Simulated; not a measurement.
**Mn started on an In site in bixbyite In2O3, 80 atoms, charge +3**

The calculation used DFT, PBEsol, PAW, plane waves.

Command:

```sh
dft run in.yaml --threads 8 --pin off --max-ram 118750MiB --runs-dir r --events-out ev --progress --plain --backend cuda --devices 0, --max-vram 170GiB
```

The input less its lattice and atoms (starting moments on atoms near the defect: 1 μB in all):

```yaml
crystal:
  symmetry: { detect: false }
kpoints:
  mp_grid: { grid: [1, 1, 1], shift: [0.25, 0.25, 0.25] }
hamiltonian:
  xc: pbesol
total_charge: 3
magnetization:
  spin_polarized: true
scf:
  occupations: { method: fermi_dirac, width: 0.01 }
relax:
  f_tol: 0.03
  max_steps: 80
  escape_saddle: false
  adjacent_minimum: "off"
output:
  forces: true
  eigenvalues: true
  populations: true
  charged_corrections: { epsilon: 9 }
```

Start:

```
In O Mn
1.0
    10.16144    0.00000    0.00000
     0.00000   10.16144    0.00000
     0.00000    0.00000   10.16144
In O Mn
31 48 1
Direct
  0.25008 0.24861 0.25076
  0.46854 0.99975 0.25171
  0.03607 0.99984 0.74860
  0.24911 0.46665 0.00101
  0.74974 0.03290 0.00003
  0.99860 0.24843 0.46209
  0.99872 0.75138 0.03548
  0.03365 0.50242 0.25130
  0.24957 0.03365 0.50209
  0.50084 0.25052 0.03382
  0.74642 0.53616 0.00631
  0.25332 0.96634 0.99613
  0.50169 0.24800 0.53590
  0.53606 0.99826 0.74840
  0.96563 0.99828 0.24646
  0.75165 0.24699 0.25395
  0.74803 0.46662 0.50044
  0.25068 0.53342 0.50064
  0.00162 0.74955 0.53320
  0.00276 0.25102 0.96508
  0.25061 0.75076 0.25161
  0.50192 0.75051 0.46495
  0.24700 0.24808 0.74821
  0.46946 0.50005 0.74940
  0.75033 0.74873 0.75110
  0.24967 0.75151 0.74391
  0.74808 0.74826 0.24779
  0.74959 0.25080 0.74829
  0.96787 0.50184 0.75197
  0.74658 0.96619 0.49983
  0.50096 0.75119 0.96842
  0.38783 0.15348 0.37955
  0.61279 0.34666 0.38135
  0.11152 0.15340 0.61565
  0.38222 0.38906 0.15566
  0.38238 0.60951 0.34373
  0.61753 0.10812 0.15497
  0.15682 0.38271 0.39207
  0.34419 0.37823 0.60722
  0.15168 0.61550 0.10977
  0.10709 0.34683 0.11805
  0.11848 0.10770 0.34782
  0.34619 0.11805 0.11156
  0.61024 0.65249 0.11984
  0.38799 0.84854 0.11676
  0.84461 0.88395 0.11102
  0.65741 0.38345 0.10814
  0.88288 0.11285 0.84430
  0.65403 0.11766 0.61120
  0.84360 0.11884 0.38803
  0.37865 0.11297 0.65566
  0.88835 0.34427 0.61817
  0.88989 0.15481 0.12340
  0.88314 0.38828 0.34897
  0.88108 0.60975 0.15564
  0.10995 0.84370 0.88065
  0.12056 0.61051 0.65721
  0.11760 0.39029 0.84473
  0.10931 0.65202 0.38244
  0.61697 0.88808 0.34243
  0.11550 0.89286 0.15425
  0.34882 0.88238 0.38952
  0.15685 0.88156 0.61271
  0.34170 0.61767 0.88972
  0.39196 0.34133 0.87853
  0.60956 0.15685 0.88157
  0.15294 0.11836 0.89377
  0.89395 0.65595 0.88248
  0.88088 0.89085 0.65485
  0.65377 0.88119 0.88861
  0.60649 0.84499 0.61842
  0.38605 0.65780 0.61760
  0.88816 0.84531 0.38361
  0.61816 0.60827 0.84294
  0.61710 0.39044 0.65195
  0.38479 0.88943 0.84434
  0.84764 0.61847 0.60755
  0.65360 0.61910 0.39209
  0.84678 0.38081 0.89172
  0.53298 0.50170 0.25191
```

Steps:

| step | energy less the first (eV) | largest force component (eV/Å) |
| --- | --- | --- |
| start | 0.000 | 1.775 |
| 1 | -1.856 | 0.954 |
| 2 | -2.566 | 1.163 |
| 3 | -2.792 | 0.727 |
| 4 | -3.048 | 0.355 |
| 5 | -3.178 | 0.376 |
| 6 | -3.193 | 0.510 |
| 7 | -3.214 | 0.105 |
| 8 | -3.215 | 0.009 |

End:

```xyz
80
Lattice="10.1614 0.0000 0.0000 0.0000 10.1614 0.0000 0.0000 0.0000 10.1614" Properties=species:S:1:pos:R:3 pbc="T T T"
In    2.5383    2.5151    2.5658
In    4.7953   10.1606    2.5414
In    0.3488   10.1611    7.6211
In    2.5092    4.7795   10.1189
In    7.6450    0.3295   10.1455
In   10.1560    2.5239    4.7618
In   10.1553    7.6360    0.3198
In    0.3570    5.0800    2.5410
In    2.5502    0.3225    5.0858
In    5.1320    2.5367    0.3383
In    7.6534    5.3369    0.0107
In    2.5498    9.8373   10.1569
In    5.0185    2.5389    5.4665
In    5.4214   10.1611    7.6213
In    9.8415   10.1611    2.5404
In    7.7006    2.5515    2.4654
In    7.6537    4.8215    5.0704
In    2.5109    5.3809    5.1237
In    0.0292    7.6319    5.4368
In    0.0287    2.5283    9.8060
In    2.5389    7.6449    2.5157
In    5.1323    7.6228    4.7430
In    2.5305    2.5239    7.6509
In    4.7482    5.0798    7.6223
In    7.6388    7.6423    7.6624
In    2.5303    7.6360    7.5916
In    7.7021    7.6092    2.6168
In    7.6386    2.5181    7.5804
In    9.8112    5.0799    7.6207
In    7.6456    9.8313    5.0978
In    5.0183    7.6217    9.7754
O     4.0213    1.5852    3.8800
O     5.8139    3.8803    3.6338
O     1.1202    1.5649    6.2877
O     4.0378    4.1356    1.6876
O     4.0377    6.0223    3.3964
O     6.3225    1.1478    1.5755
O     1.5595    3.8701    3.9610
O     3.4948    3.8745    6.2564
O     1.5583    6.2894    1.1213
O     1.2061    3.5233    1.2002
O     1.2193    1.1037    3.5302
O     3.5560    1.2395    1.1421
O     5.8105    6.2751    1.4488
O     4.0219    8.5740    1.2013
O     8.5745    8.9348    1.1404
O     6.6009    3.9383    1.2335
O     8.9661    1.1095    8.5855
O     6.6243    1.2259    6.1533
O     8.5739    1.2255    3.9396
O     3.8693    1.1110    6.6586
O     9.0259    3.5431    6.2620
O     9.0950    1.5603    1.1818
O     8.9128    3.9746    3.5171
O     8.9113    6.1856    1.5641
O     1.1196    8.5945    8.9554
O     1.1870    6.1942    6.6485
O     1.1869    3.9647    8.5938
O     1.2075    6.6370    3.8816
O     6.3233    9.0107    3.5064
O     1.2202    9.0568    1.5513
O     3.5569    8.9198    3.9395
O     1.5825    8.9610    6.1852
O     3.4945    6.2854    8.9860
O     3.9652    3.5417    9.0431
O     6.2146    1.5705    8.9416
O     1.5828    1.1996    9.0589
O     9.0266    6.6171    8.9799
O     8.9661    9.0503    6.6572
O     6.6249    8.9344    9.0891
O     6.2139    8.5896    6.3015
O     3.9663    6.6194    6.2013
O     9.0965    8.6012    3.8996
O     6.2684    6.1748    8.7284
O     6.2678    3.9859    6.5157
O     3.8690    9.0502    8.5843
O     8.5788    6.3222    6.2007
O     6.5996    6.2187    3.8454
O     8.5811    3.8395    9.0406
Mn    5.2690    5.0789    2.5420
```

Self-consistency was reached.

Time: 22 s of wall time on one NVIDIA GB200 with 8 processor threads, on a host shared with other runs; peak host memory 2.1 GiB.

Problem. How much energy did the relaxation gain, and which atom moved most?

Solution. 3.22 eV in 8 steps, from a start with small random displacements; atom 33 (O) moved 0.60 Å, the median atom 0.05 Å (drift of the whole cell removed).

The moment started at 1 μB and ended at 1.0 μB; no other spin state is shown. The one k point has no symmetry partners, which can distort the end along one axis.
